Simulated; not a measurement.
**Be2CdS3: which arrangement of Be and Cd?**

Method: DFT PBE, scalar-relativistic, plane waves, PAW. Settings: cutoff 420 eV, Γ-centred meshes spaced at most about 0.3 Å⁻¹ (2π included), Gaussian smearing. No spin polarisation.

These are static total energies at zero pressure. Each row is a relaxed arrangement of Be and Cd on shared sites of the zinc blende type. The column n gives the unlike atoms among the 12 nearest shared sites, averaged over those sites; energies count from the lowest row.

| row | space group | source | atoms | n (of 12) | V (Å³/atom) | gap on mesh (eV) | ΔE (meV/atom) |
| --- | --- | --- | --- | --- | --- | --- | --- |
| 1 | I-4m2 (No. 119) | invented | 6 | 5.33 | 17.77 | 2.58 | ? |
| 2 | Imm2 (No. 44) | invented | 6 | 6.67 | 17.57 | 2.68 | 0.0 |
| 3 | Cc (No. 9) | invented | 12 | 6.67 | 17.63 | 3.02 | 6.6 |

The cell of row 1:

```cif
data_structure
_symmetry_space_group_name_H-M 'I-4m2'
_symmetry_Int_Tables_number 119
_cell_length_a 3.6198
_cell_length_b 3.6198
_cell_length_c 16.2732
_cell_angle_alpha 90.000
_cell_angle_beta 90.000
_cell_angle_gamma 90.000
_cell_volume 213.23
loop_
_atom_site_label
_atom_site_type_symbol
_atom_site_symmetry_multiplicity
_atom_site_Wyckoff_symbol
_atom_site_fract_x
_atom_site_fract_y
_atom_site_fract_z
_atom_site_occupancy
Be1 Be 4 e 0.50000 0.50000 0.17762 1
Cd1 Cd 2 a 0.00000 0.00000 0.00000 1
S1 S 4 f 0.00000 0.50000 0.10763 1
S2 S 2 d 0.50000 0.00000 0.25000 1
```

Question: Estimate the missing energy, and say where the row ranks.

Answer: 29.1 meV/atom, above row 3, the highest. It has the fewest unlike neighbours and lies highest, so they lower the energy here. Rows 2 and 3 share n and still differ by 6.6 meV/atom, so farther pairs, strain or a change of electronic state count too. Row 1: Be is surrounded by 4 S at 2.14–2.16 Å; around Cd lie 4 S at 2.52 Å; around S on a site of symmetry 2mm lie 2 Be at 2.14 Å and 2 Cd at 2.52 Å; S on a site of symmetry -4m2 is surrounded by 4 Be at 2.16 Å.

Kohn–Sham gaps at this level usually fall short of measured ones. The lowest form computed is outside the table: Cmc2_1, 21 meV/atom below the lowest row. Only small cells were tried; in real samples the shared sites are often disordered. Some candidate types were left out of the draw beforehand, so a known form may be missing.
